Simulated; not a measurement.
Theory: DFT PBE, scalar-relativistic, plane waves, PAW. All cells share a 420 eV cutoff and Γ-centred k meshes spaced at most about 0.3 Å⁻¹ (about 0.25 or finer for metals, 2π included). No spin polarisation.

All energies are static (0 K, no zero-point motion).

Question: Order these relaxed structures of Ta₅Ti₃ by energy, lowest first, with the energy over the lowest of them.
A. Space group P4/mmm (No. 123), tetragonal, a = 3.299 Å, c = 13.060 Å. Ti on a site of symmetry 4mm is surrounded by 8 Ta at 2.84–2.86 Å, 5 Ti at 3.23–3.30 Å and 1 Ta at 3.30 Å; around Ti on a site of symmetry 4/mmm lie 8 Ta at 2.83 Å and 6 Ti at 3.23–3.30 Å; Ta on a site of symmetry 4mm has 4 Ta at 2.85 Å, 4 Ti at 2.86 Å and 6 Ta at 3.28–3.30 Å; Ta on a second site of symmetry 4mm is surrounded by 8 Ti at 2.83–2.84 Å and 6 Ta at 3.22–3.30 Å; 1 more site not described.
B. Space group P4/mmm (No. 123), tetragonal, a = 3.305 Å, c = 13.125 Å. Around Ti on a site of symmetry 4mm lie 4 Ta at 2.84 Å, 4 Ti at 2.85 Å, 1 Ta at 3.25 Å and 5 Ti at 3.26–3.30 Å; Ti on a site of symmetry 4/mmm is surrounded by 8 Ti at 2.85 Å, 2 Ta at 3.24 Å and 4 Ti at 3.30 Å; around Ta on a site of symmetry 4mm lie 4 Ti at 2.84 Å, 4 Ta at 2.86 Å, 1 Ti at 3.24 Å and 5 Ta at 3.30–3.33 Å; around Ta on a site of symmetry 4/mmm lie 8 Ta at 2.88 Å and 6 Ta at 3.30–3.33 Å; 1 more site not described.
C. Space group P4/mmm (No. 123), tetragonal, a = 3.962 Å, c = 9.216 Å. Ti on its first site has 4 Ti at 2.80 Å and 8 Ta at 3.02 Å; Ti on its second site has 4 Ta at 2.80 Å and 8 Ta at 3.06 Å; Ti on its third site is surrounded by 4 Ti at 2.80 Å and 8 Ta at 3.02 Å; around Ta on a site of symmetry 2mm lie 4 Ta at 2.80 Å, 6 Ti at 3.02–3.06 Å and 2 Ta at 3.06 Å; 1 more site not described.

Answer: B (0 meV/atom), A (31 meV/atom), C (78 meV/atom). Counting all near atoms (those within 1.25 times the shortest distance at each site; a plus sign parts nearer from farther groups): B has Ta 8+6, Ti 8+6; A has Ta 8+6, Ti 8+6; C has Ta 12, Ti 12. All come from invented guesses. The lowest form computed isn't among them: it has Ti and Ta ordered on bcc sites, space group Cmmm (No. 65), 17.9 Å³/atom and lies 4 meV/atom below the best shown. Even the lowest of the cells shown lies +0.05 eV/atom against the elements.

These runs have no spin–orbit coupling, which can matter for Ta. Cells relaxed within their symmetry can be saddle points. Some structure types and database cells were kept out of the candidates from the start, so a known form may be missing.
